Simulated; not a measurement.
Level of theory: DFT PBE, scalar-relativistic, plane waves, PAW. Cutoff 420 eV, Γ-centred meshes of about 0.25 Å⁻¹ or finer for metals and 0.3 Å⁻¹ for insulators (2π included), Gaussian smearing. No spin polarisation.

Temperature and zero-point effects are left out.

Compare these two cells of Ta2NbN3, each relaxed at this level.

A.

```
Ta Nb N
1.0
     5.22802    0.00000    0.00000
    -2.61401    4.52759    0.00000
     0.00000    0.00000    2.91874
Ta Nb N
2 1 3
Direct
  0.33333 0.66667 0.50000
  0.66667 0.33333 0.50000
  0.00000 0.00000 0.00000
  0.39464 0.00000 0.00000
  0.00000 0.39464 0.00000
  0.60536 0.60536 0.00000
```

B.

```
Ta Nb N
1.0
     2.95374    0.00000    0.00000
    -1.47687    2.55801    0.00000
     0.00000    0.00000    8.68165
Ta Nb N
2 1 3
Direct
  0.00000 0.00000 0.33307
  0.00000 0.00000 0.66693
  0.00000 0.00000 0.00000
  0.33333 0.66667 0.16773
  0.33333 0.66667 0.83227
  0.33333 0.66667 0.50000
```

Question: Which form is favoured at zero pressure, and by what margin per atom?

Answer: A is lower, by 28 meV/atom. A has space group P-62m (No. 189), 11.5 Å³/atom and no gap on its mesh; B has Ta and Nb ordered on tungsten carbide sites, space group P-6m2 (No. 187), 10.9 Å³/atom and no gap. Counting N atoms around Nb and Ta (those within 1.25 times the shortest such distance or 1.15 times the sum of covalent radii, 1.27 where that leaves under three), A has Ta 6, Nb 3 and B has Ta 6, Nb 6. The lower one is the more open, so pressure narrows the difference. In A, around Ta lie 6 N at 2.17 Å, 5 Ta at 2.92–3.02 Å and 6 Nb at 3.35 Å; Nb is surrounded by 3 N at 2.06 Å, 2 Nb at 2.92 Å, 3 N at 3.16 Å and 12 Ta at 3.35 Å; N has 1 Nb at 2.06 Å and 4 Ta at 2.17 Å. In B, Ta is surrounded by 6 N at 2.23–2.24 Å, 1 Nb at 2.89 Å and 7 Ta at 2.90–2.95 Å; Nb is surrounded by 6 N at 2.24 Å, 2 Ta at 2.89 Å and 6 Nb at 2.95 Å; around N on a site of symmetry 3m lie 3 Ta at 2.23 Å and 3 Nb at 2.24 Å; 1 more site not described. Both come from trial cells of a structure search.

For metals, differences of a few meV/atom aren't resolved. Spin–orbit coupling, which can matter for Ta, is left out. The zero gap of P-6m2 may come from the functional, which often closes small gaps, or the cell may be a true semimetal. Trial moments fell under 0.15 μB along the way in P-62m and P-6m2; another start might hold them. With atoms moved at random, A came back. B had no clear such test and can be a saddle point.

Wall-clock times, where recorded: PBE single point (4 runs, 6 atoms), 7.4 to 15 s each on one thread; PBE cell relaxation (2 runs, 6 atoms), 35 to 53 s each on one thread; PBE phonon run, 7.8 min on 3 threads. They ran on Intel Xeon Platinum 8488C (Sapphire Rapids). Launch command of the longest: `dft run input.yaml --threads 3 --pin off --max-ram 7680MiB --backend cpu --events-out ev --progress --plain --runs-dir out`. This isn't a like-for-like benchmark. The hosts were shared, and the program was a development build.
